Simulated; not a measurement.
Geometry optimisation: input, command and trajectory.

```yaml
crystal:
  lattice:
    - [-1.7510304401, 1.7510304401, 4.3021200677]
    - [1.7510304401, -1.7510304401, 4.3021200677]
    - [1.7510304401, 1.7510304401, -4.3021200677]
  atoms:
    - { symbol: Ca, position: [0.0, 0.0, 0.0] }
    - { symbol: B, position: [0.75, 0.25, 0.5] }
    - { symbol: B, position: [0.25, 0.75, 0.5] }
    - { symbol: C, position: [0.388, 0.388, 0.0] }
    - { symbol: C, position: [0.612, 0.612, 0.0] }
basis:
  ecutwfc: 420
kpoints:
  mp_grid: { grid: [8, 8, 8] }
hamiltonian:
  xc: pbe
scf:
  occupations: { method: gaussian, width: 0.1 }
  lower_state_search: "off"
output:
  forces: true
  stress: true
  eigenvalues: true
relax:
  adjacent_minimum: "off"
  f_tol: 0.04
  max_steps: 70
  cell: { stress_tol: 0.4 }
```

```bash
dft run input.yaml --threads 1 --pin off --max-ram 2560MiB --backend cpu --events-out ev --progress --plain --runs-dir out
```

Level of theory: DFT PBE, scalar-relativistic, plane waves, PAW.

Of 13 frames 10 are shown, positions in Å and forces in eV/Å; the SCF threshold varies from step to step. Steps run on the plane waves of an earlier cell, with a Pulay correction in the pressure. The basis is chosen afresh for the last frame, the zero of the energies, and at times for earlier ones too; energy and pressure can step there, also at an unchanged geometry. Here that happened at step 11 (-9 meV/atom, 0.9 GPa); frames between the last choice of the basis and such a step carry an error that grows, as the cell changes, to that size.

```xyz
5
Lattice="-1.7510 1.7510 4.3021 1.7510 -1.7510 4.3021 1.7510 1.7510 -4.3021" Properties=species:S:1:pos:R:3:forces:R:3 pbc="T T T" step=1 free_energy_over_end_meV_per_atom=1285.63 pressure_GPa=-21.98
Ca    0.0000    0.0000    0.0000    0.0000    0.0000    0.0000
B     0.0000    1.7510    2.1511    0.0000    0.0000    0.0000
B     1.7510    0.0000    2.1511    0.0000    0.0000    0.0000
C     0.0000    0.0000    3.3384    0.0000    0.0000   -3.1665
C     0.0000    0.0000    5.2658    0.0000    0.0000    3.1665
5
Lattice="-1.6646 1.6646 4.1377 1.6646 -1.6646 4.1377 1.6646 1.6646 -4.1377" Properties=species:S:1:pos:R:3:forces:R:3 pbc="T T T" step=2 free_energy_over_end_meV_per_atom=958.08 pressure_GPa=-14.77
Ca    0.0000    0.0000    0.0000    0.0000    0.0000    0.0000
B     0.0000    1.6646    2.0689    0.0000    0.0000    0.0000
B     1.6646    0.0000    2.0689    0.0000    0.0000    0.0000
C     0.0000    0.0000    3.1211    0.0000    0.0000   -4.9560
C     0.0000    0.0000    5.1544    0.0000    0.0000    4.9560
5
Lattice="-1.5261 1.5261 4.2290 1.5261 -1.5261 4.2290 1.5261 1.5261 -4.2290" Properties=species:S:1:pos:R:3:forces:R:3 pbc="T T T" step=4 free_energy_over_end_meV_per_atom=299.67 pressure_GPa=12.86
Ca    0.0000    0.0000    0.0000    0.0000    0.0000    0.0000
B     0.0000    1.5261    2.1145    0.0000    0.0000    0.0000
B     1.5261    0.0000    2.1145    0.0000    0.0000    0.0000
C     0.0000    0.0000    2.9175    0.0000    0.0000   -1.9573
C     0.0000    0.0000    5.5406    0.0000    0.0000    1.9573
5
Lattice="-1.5129 1.5129 4.4394 1.5129 -1.5129 4.4394 1.5129 1.5129 -4.4394" Properties=species:S:1:pos:R:3:forces:R:3 pbc="T T T" step=5 free_energy_over_end_meV_per_atom=174.78 pressure_GPa=10.86
Ca    0.0000    0.0000    0.0000    0.0000    0.0000    0.0000
B     0.0000    1.5129    2.2197    0.0000    0.0000    0.0000
B     1.5129    0.0000    2.2197    0.0000    0.0000    0.0000
C     0.0000    0.0000    2.9822    0.0000    0.0000    0.0668
C     0.0000    0.0000    5.8967    0.0000    0.0000   -0.0668
5
Lattice="-1.4927 1.4927 4.6545 1.4927 -1.4927 4.6545 1.4927 1.4927 -4.6545" Properties=species:S:1:pos:R:3:forces:R:3 pbc="T T T" step=6 free_energy_over_end_meV_per_atom=100.64 pressure_GPa=7.98
Ca    0.0000    0.0000    0.0000    0.0000    0.0000    0.0000
B     0.0000    1.4927    2.3273    0.0000    0.0000    0.0000
B     1.4927    0.0000    2.3273    0.0000    0.0000    0.0000
C     0.0000    0.0000    3.1196    0.0000    0.0000    0.5093
C     0.0000    0.0000    6.1895    0.0000    0.0000   -0.5093
5
Lattice="-1.4471 1.4471 5.0848 1.4471 -1.4471 5.0848 1.4471 1.4471 -5.0848" Properties=species:S:1:pos:R:3:forces:R:3 pbc="T T T" step=8 free_energy_over_end_meV_per_atom=12.58 pressure_GPa=3.07
Ca    0.0000    0.0000    0.0000    0.0000    0.0000    0.0000
B     0.0000    1.4471    2.5424    0.0000    0.0000    0.0000
B     1.4471    0.0000    2.5424    0.0000    0.0000    0.0000
C     0.0000    0.0000    3.4320    0.0000    0.0000    0.0644
C     0.0000    0.0000    6.7375    0.0000    0.0000   -0.0644
5
Lattice="-1.4482 1.4482 5.1758 1.4482 -1.4482 5.1758 1.4482 1.4482 -5.1758" Properties=species:S:1:pos:R:3:forces:R:3 pbc="T T T" step=9 free_energy_over_end_meV_per_atom=9.76 pressure_GPa=-0.32
Ca    0.0000    0.0000    0.0000    0.0000    0.0000    0.0000
B     0.0000    1.4482    2.5879    0.0000    0.0000    0.0000
B     1.4482    0.0000    2.5879    0.0000    0.0000    0.0000
C     0.0000    0.0000    3.4870    0.0000    0.0000    0.0305
C     0.0000    0.0000    6.8645    0.0000    0.0000   -0.0305
5
Lattice="-1.4466 1.4466 5.1773 1.4466 -1.4466 5.1773 1.4466 1.4466 -5.1773" Properties=species:S:1:pos:R:3:forces:R:3 pbc="T T T" step=10 free_energy_over_end_meV_per_atom=9.69 pressure_GPa=-0.02
Ca    0.0000    0.0000    0.0000    0.0000    0.0000    0.0000
B     0.0000    1.4466    2.5887    0.0000    0.0000    0.0000
B     1.4466    0.0000    2.5887    0.0000    0.0000    0.0000
C     0.0000    0.0000    3.4901    0.0000    0.0000   -0.0101
C     0.0000    0.0000    6.8645    0.0000    0.0000    0.0101
5
Lattice="-1.4454 1.4454 5.2204 1.4454 -1.4454 5.2204 1.4454 1.4454 -5.2204" Properties=species:S:1:pos:R:3:forces:R:3 pbc="T T T" step=12 free_energy_over_end_meV_per_atom=0.15 pressure_GPa=0.00
Ca    0.0000    0.0000    0.0000    0.0000    0.0000    0.0000
B     0.0000    1.4454    2.6102    0.0000    0.0000    0.0000
B     1.4454    0.0000    2.6102    0.0000    0.0000    0.0000
C     0.0000    0.0000    3.5155    0.0000    0.0000   -0.0155
C     0.0000    0.0000    6.9253    0.0000    0.0000    0.0155
5
Lattice="-1.4454 1.4454 5.2204 1.4454 -1.4454 5.2204 1.4454 1.4454 -5.2204" Properties=species:S:1:pos:R:3:forces:R:3 pbc="T T T" step=13 free_energy_over_end_meV_per_atom=0.00 pressure_GPa=0.02
Ca    0.0000    0.0000    0.0000    0.0000    0.0000    0.0000
B     0.0000    1.4454    2.6102    0.0000    0.0000    0.0000
B     1.4454    0.0000    2.6102    0.0000    0.0000    0.0000
C     0.0000    0.0000    3.5155    0.0000    0.0000   -0.0158
C     0.0000    0.0000    6.9253    0.0000    0.0000    0.0158
```

The start puts this composition into another compound's structure type, which needn't suit it. At the end the space group is I4/mmm (tolerance 0.05 Å).

The run took 53 s on 1 thread of Arm Neoverse V1, with other jobs on the host, peak memory 0.35 GiB.

The k mesh is coarse.